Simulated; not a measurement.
## Equation of state of arsenic, hcp

All numbers below come from DFT, BLYP, plane waves (420 eV) with PAW, scalar-relativistic. The PAW files were generated under PBE, with cores re-solved for the functional.

The cell is scaled uniformly from the relaxed one, with fractional coordinates and shape fixed. Energies are extrapolated to zero smearing, pressures are those at the given smearing. Magnetic state: spin not included.

```json
{"V (Å³/atom)": "18.886", "E − E₀ (meV/atom)": "74.0", "P (GPa)": "10.43"}
{"V (Å³/atom)": "19.744", "E − E₀ (meV/atom)": "30.3", "P (GPa)": "6.22"}
{"V (Å³/atom)": "20.602", "E − E₀ (meV/atom)": "6.9", "P (GPa)": "2.81"}
{"V (Å³/atom)": "21.461", "E − E₀ (meV/atom)": "0.0", "P (GPa)": "0.05"}
{"V (Å³/atom)": "22.319", "E − E₀ (meV/atom)": "6.4", "P (GPa)": "-2.17"}
{"V (Å³/atom)": "23.178", "E − E₀ (meV/atom)": "23.5", "P (GPa)": "-3.96"}
{"V (Å³/atom)": "24.036", "E − E₀ (meV/atom)": "49.2", "P (GPa)": "-5.39"}
```

Q: Fit a third-order Birch-Murnaghan equation.

A: V₀ = 21.45 Å³/atom, B₀ = 62 GPa, B₀′ = 4.4.

Cost: 7 timed runs behind this (BLYP equation of state; inputs of 2 atoms) took 1.4 to 1.8 s of wall time each (median 1.7 s), on 2 threads (processor not recorded). The program was a development build.
